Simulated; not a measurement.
Input

```yaml
crystal:
  lattice:
    - [0.0, 2.2222031995, 2.2222031995]
    - [2.2222031995, 0.0, 2.2222031995]
    - [2.2222031995, 2.2222031995, 0.0]
  atoms:
    - { symbol: Ni, position: [0.0, 0.0, 0.0], spin: 0.527 }
    - { symbol: Ni, position: [0.5, 0.5, 0.5], spin: 0.527 }
hamiltonian:
  xc: pbesol
  pseudopotentials:
    kind: paw
    paw:
      Ni: "pseudopotentials/Ni.paw"
basis:
  ecutwfc: 420
  fft_grid_basis: typed
kpoints:
  mp_grid: { grid: [13, 13, 13], shift: [0, 0, 0] }
magnetization:
  spin_polarized: true
scf:
  occupations: { method: fermi_dirac, width: 0.05 }
  lower_state_search: "off"
output:
  stress: true
```

Terminal output

```
Warning: the record states the generating functional pbe (its physics header spells it `PBE`), which answers neither for hamiltonian.xc's functional nor for the pbesol family's — results may be inconsistent (PPs are generated against a specific XC)
Engine: dft, x86_64-unknown-linux-gnu
Pseudopotentials: kind: paw
Pseudopotential: Ni, paw, valence charge 18, recommended cutoff 420 eV (normal) 
Functional definition: PBEsol
  exchange = pbesol_x
  correlation = pbesol_c
Crystal: 2 atoms, lattice volume = 21.947 Å³
Basis set: ecut = 420 eV, 411 PW (Γ)
Bands: 23, of which v1, the nominal top of the filled ones, is band 18 counted from 1 (17 counted from 0)
Symmetry: 96 space group operations
Space group: Pm-3m (ITA 221), of the structure as read, at distance tolerance 2.8e-5 Å
Magnetic group: BNS 221.92 (UNI 1594), of the structure as read, at distance tolerance 2.8e-5 Å
k-points: 84 of 2197
Non-local potential: Ni, projectors of the file, l = 0: 3, l = 1: 2, l = 2: 3, l = 3: 1
PAW form: soft (Blöchl's): semilocal exchange-correlation on the pseudo side does not see the compensation charge
PAW frozen core: Ni, regenerated for the run's functional, and the local potential with it (the file was generated under x = pbe(κ = 0.804, μ = 0.2195149727645171), c = pbe(β = 0.06672455060314922))
PAW one-centre angular grid: Ni, 590 points (default); XC on 64 Gauss nodes
Initial density: superposition of atomic densities (chi_scale 0.1, normalization cell)
Starting moments: Σ|m| = 1.054 μB on 2 of 2 sites
Initial wavefunctions: pseudopotential atomic-orbital guess
Functional: x = pbesol(κ = 0.804, μ = 0.12345679012345678), c = pbesol(β = 0.046)
iter 1 solved again at ethr=9.23e-4 eV; its pass at ethr=3.10e-3 eV (dr2=3.32e-1 eV) is discarded
SCF iter   1: F=—  HF=-11608.324650 eV  |F-HF|=—  |Δ(HF+E_count)|=         —  Δρ=2.77e-2 (↑2.77e-2 ↓2.60e-2)  dr2=3.31e-1  dr2_m=5.76e-3  M=0.891 μB ∫|m|=0.895 μB  β_m=0.30  ethr=9.23e-4  ⟨swp⟩=1.0  Hψ=19679  notcnv=0
spin=Collinear: Kerker preconditioning applied to the charge; magnetization (m = ρ↑ − ρ↓) channel mixes plain (no charge-response kernel on spin).
SCF iter   2: F=—  HF=-11608.315278 eV  |F-HF|=—  |Δ(HF+E_count)|=   9.37e-3  Δρ=1.55e-2 (↑1.55e-2 ↓1.14e-2)  dr2=8.47e-2  dr2_m=3.33e-3  M=0.900 μB ∫|m|=0.909 μB  β_m=0.30  ethr=9.20e-4  ⟨swp⟩=2.9  Hψ=5900  notcnv=0
SCF iter   3: F=—  HF=-11608.315219 eV  |F-HF|=—  |Δ(HF+E_count)|=   5.88e-5  Δρ=8.78e-3 (↑8.78e-3 ↓5.36e-3)  dr2=2.87e-2  dr2_m=2.14e-3  M=0.904 μB ∫|m|=0.918 μB  β_m=0.30  ethr=2.35e-4  ⟨swp⟩=2.0  Hψ=4898  notcnv=0
SCF iter   4: F=—  HF=-11608.296105 eV  |F-HF|=—  |Δ(HF+E_count)|=   1.91e-2  Δρ=7.75e-3 (↑2.59e-3 ↓7.75e-3)  dr2=4.02e-3  dr2_m=2.01e-3  M=0.916 μB ∫|m|=0.934 μB  β_m=1.00  ethr=7.98e-5  ⟨swp⟩=2.2  Hψ=6485  notcnv=0
SCF iter   5: F=—  HF=-11608.305090 eV  |F-HF|=—  |Δ(HF+E_count)|=   8.98e-3  Δρ=4.00e-3 (↑2.57e-3 ↓4.00e-3)  dr2=3.05e-3  dr2_m=1.31e-4  M=0.911 μB ∫|m|=0.942 μB  β_m=1.00  ethr=1.12e-5  ⟨swp⟩=2.0  Hψ=6721  notcnv=0
SCF iter   6: F=—  HF=-11608.308883 eV  |F-HF|=—  |Δ(HF+E_count)|=   3.79e-3  Δρ=1.65e-3 (↑1.15e-3 ↓1.65e-3)  dr2=1.00e-3  dr2_m=1.38e-5  M=0.911 μB ∫|m|=0.945 μB  β_m=1.00  ethr=8.47e-6  ⟨swp⟩=2.0  Hψ=6324  notcnv=0
SCF iter   7: F=—  HF=-11608.308943 eV  |F-HF|=—  |Δ(HF+E_count)|=   5.96e-5  Δρ=4.81e-4 (↑2.24e-4 ↓4.81e-4)  dr2=5.30e-5  dr2_m=6.06e-6  M=0.912 μB ∫|m|=0.948 μB  β_m=0.30  ethr=2.79e-6  ⟨swp⟩=1.0  Hψ=3897  notcnv=0
Mixer restart at iter 7: flushing history
spin-set hold released at iteration 7 (site moments contracting): the magnetisation degrees of freedom join the quasi-Newton model from the next iteration; the mixer history was flushed
SCF iter   8: F=—  HF=-11608.309249 eV  |F-HF|=—  |Δ(HF+E_count)|=   3.07e-4  Δρ=4.63e-4 (↑2.11e-4 ↓4.63e-4)  dr2=2.32e-5  dr2_m=1.46e-5  M=0.913 μB ∫|m|=0.950 μB  β_m=0.65  ethr=1.47e-7  ⟨swp⟩=1.4  Hψ=4625  notcnv=0
SCF iter   9: F=—  HF=-11608.309589 eV  |F-HF|=—  |Δ(HF+E_count)|=   3.40e-4  Δρ=3.37e-4 (↑3.11e-4 ↓3.37e-4)  dr2=5.90e-7  dr2_m=2.04e-5  M=0.919 μB ∫|m|=0.956 μB  β_m=0.82  ethr=6.45e-8  ⟨swp⟩=2.0  Hψ=6942  notcnv=0
SCF iter  10: F=—  HF=-11608.309600 eV  |F-HF|=—  |Δ(HF+E_count)|=   1.10e-5  Δρ=3.10e-4 (↑3.10e-4 ↓1.79e-4)  dr2=2.63e-5  dr2_m=9.60e-7  M=0.920 μB ∫|m|=0.959 μB  β_m=0.82  ethr=1.64e-9  ⟨swp⟩=3.0  Hψ=8258  notcnv=0
SCF iter  11: F=—  HF=-11608.309593 eV  |F-HF|=—  |Δ(HF+E_count)|=   7.29e-6  Δρ=1.06e-4 (↑2.55e-5 ↓1.06e-4)  dr2=1.65e-6  dr2_m=3.78e-7  M=0.921 μB ∫|m|=0.960 μB  β_m=0.91  ethr=1.64e-9  ⟨swp⟩=3.3  Hψ=8568  notcnv=0
SCF iter  12: F=—  HF=-11608.309593 eV  |F-HF|=—  |Δ(HF+E_count)|=   2.21e-7  Δρ=5.99e-5 (↑2.66e-5 ↓5.99e-5)  dr2=8.61e-7  dr2_m=6.24e-8  M=0.921 μB ∫|m|=0.960 μB  β_m=0.96  ethr=1.64e-9  ⟨swp⟩=2.1  Hψ=5345  notcnv=0
SCF iter  13: F=-11608.309593 eV  HF=-11608.309593 eV  |F-HF|=2.66e-9  |Δ(HF+E_count)|=   1.54e-7  Δρ=3.17e-6 (↑3.08e-6 ↓3.17e-6)  dr2=3.12e-9  dr2_m=1.68e-10  M=0.922 μB ∫|m|=0.960 μB  ethr=2.78e-10  ⟨swp⟩=3.0  Hψ=14725  notcnv=0
SCF 1 converged in 13 iterations: F = -11608.309593 eV  dr2 = 3.12e-9
SCF converged after 13 iterations
Magnetization: 0.9216 μB (18.4608 up, 17.5392 down)
Absolute magnetization: 0.9604 μB (∫|ρ↑−ρ↓|, with the PAW one-centre terms)
Spin contamination: 0.0031 ħ² per cell (⟨S²⟩ above its minimum at these occupations)
Per-site moments (μB) at R_I (Å): [(0.46641378883533385, 0.91665881979375), (0.46641378883533363, 0.91665881979375)]
Free energy (F): -11608.309593 eV
Harris-Foulkes:  -11608.309593 eV  (|F-HF|=2.66e-9)
Internal energy: -11608.283800 eV  (E = F + TS)
E sigma→0 (E₀):  -11608.296696 eV
Entropy (-TS):   -0.025793 eV (-12.897 meV/atom)
Fermi energy:    17.805972 eV
--- Per-component energies (eV) ---
  E_band       = -579.404076
  E_kinetic    = 570.334737
  E_local      = -7119.895803  (includes V_loc(G=0)·N_el)
  E_nonlocal   = 1278.443968
  E_hartree    = 2982.182144
  E_xc         = -169.291007
  E_vxc        = -219.122198  (∫ρ·V_xc dr)
  E_paw        = -3193.586177  (= ΣΔE_a)
  E_vpaw       = -1053.524827  (= ΣTr[D̂ρ^β])
  E_aug_tail   = 0.000900  (compensation charges beyond the density's cutoff)
  E_ewald      = -5956.867138
  E_core_change = 0.394578  (= ΣΔE_core)
  E_smearing   = -0.025793  (= −TS)
  E_closure    = -0.000000  (closes the sum)
  Σ components = -11608.309593   (vs F -11608.309593, Δ=0.00e0)
--- Stress (GPa, compression-positive) ---
       18.337311      -0.000000       0.000000
        0.000000      18.337311      -0.000000
        0.000000      -0.000000      18.337311
  P = ⅓ Tr σ = 18.3373 GPa (183.373 kbar)
```

The PBEsol equation of state behind this (2 atoms in its input) took 2.8 s (wall time) on 2 threads (processor not recorded). The program was a development build.
